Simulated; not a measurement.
## Pressure against volume in Cu₄Bi₂S

It was reached by relaxing an invented guess, and it needn't be the stable form of this composition.

Method: DFT PBE, scalar-relativistic, plane waves, PAW. The final run on the 7-atom cell used 420 eV, a Γ-centred 12×12×4 mesh, 0.10 eV smearing and no spin polarisation.

Space group P-3m1 (No. 164). a = 4.119 Å, b = 4.119 Å, c = 9.137 Å, α = 90.00°, β = 90.00°, γ = 120.00°
```tsv
atom	site	symmetry	x	y	z
Cu	2d	3m.	0.3333	0.6667	0.9579
Cu	2c	3m.	0.0000	0.0000	0.1296
Bi	2d	3m.	0.3333	0.6667	0.2879
S	1b	-3m.	0.0000	0.0000	0.5000
```

The cell was set to several volumes, with shape and atoms relaxed at each where symmetry leaves them free. Pressure is positive in compression, and energies count from the lowest row. No row has a gap on its mesh.

```csv
row,V (Å³/atom),P (GPa),ΔE (meV/atom)
1,16.873,13.48,85.6
2,17.449,?,?
3,18.024,5.59,18.8
4,18.599,2.56,4.4
5,19.174,0.00,0.0
6,19.750,-2.15,4.0
7,20.325,-3.96,15.1
8,21.092,-5.89,38.9
```

Question: Find B = −V·ΔP/ΔV from rows 4 and 6 and from rows 1 and 3, and from the two its slope B′ and its value B0 at zero pressure.

Answer: Rows 4 and 6 give −(18.599 + 19.750)/2 × (-2.15 − (2.56))/(19.750 − 18.599) = 78.5 GPa at a mean pressure of 0.21 GPa. Rows 1 and 3 give −(16.873 + 18.024)/2 × (5.59 − (13.48))/(18.024 − 16.873) = 119.6 GPa at a mean pressure of 9.54 GPa. So B′ = (119.6 − 78.5)/(9.54 − (0.21)) = 4.41 and B0 = 78.5 − 4.41 × (0.21) = 77.6 GPa. A third-order Birch–Murnaghan fit to all the energies gives B0 = 77.9 GPa and B′ = 4.8.

Question: Estimate the pressure and energy of row 2.

Answer: From row 5, V0 = 19.174 × (1 + (0.00)/77.6) = 19.174 Å³/atom. Murnaghan's form P = (B0/B′)·[(V0/V)^B′ − 1] gives (77.6/4.41) × [(19.174/17.449)^4.41 − 1] = 9.07 GPa; the computed pressure is 9.20 GPa, so the estimate is off by -0.13 GPa. The work of compression from row 3, with the mean of the two pressures, gives ΔE = 18.8 + (9.07 + 5.59)/2 × (18.024 − 17.449)/160.2 × 1000 = 45.1 meV/atom (1 eV/Å³ = 160.2 GPa); the computed value is 45.1 meV/atom.

Spin–orbit coupling, which can matter for Bi, is left out. No Hubbard U is applied to the 3d shell of Cu. All volumes keep the k mesh of the relaxed cell. A later test with randomly moved atoms came back to the same energy, though modes that don't fit the test's cell weren't probed.

Wall-clock times with 7 atoms in the input, where recorded: PBE cell relaxation (2 runs), 2.9 to 4.3 min each; PBE fixed-volume relaxation (7 runs), 3.2 to 4.5 min each. They ran on one thread of Arm Neoverse V1. Launch command: `dft run input.yaml --threads 1 --pin off --max-ram 2560MiB --backend cpu --events-out ev --progress --plain --runs-dir out`. This isn't a like-for-like benchmark. The hosts were shared, and the program was a development build.
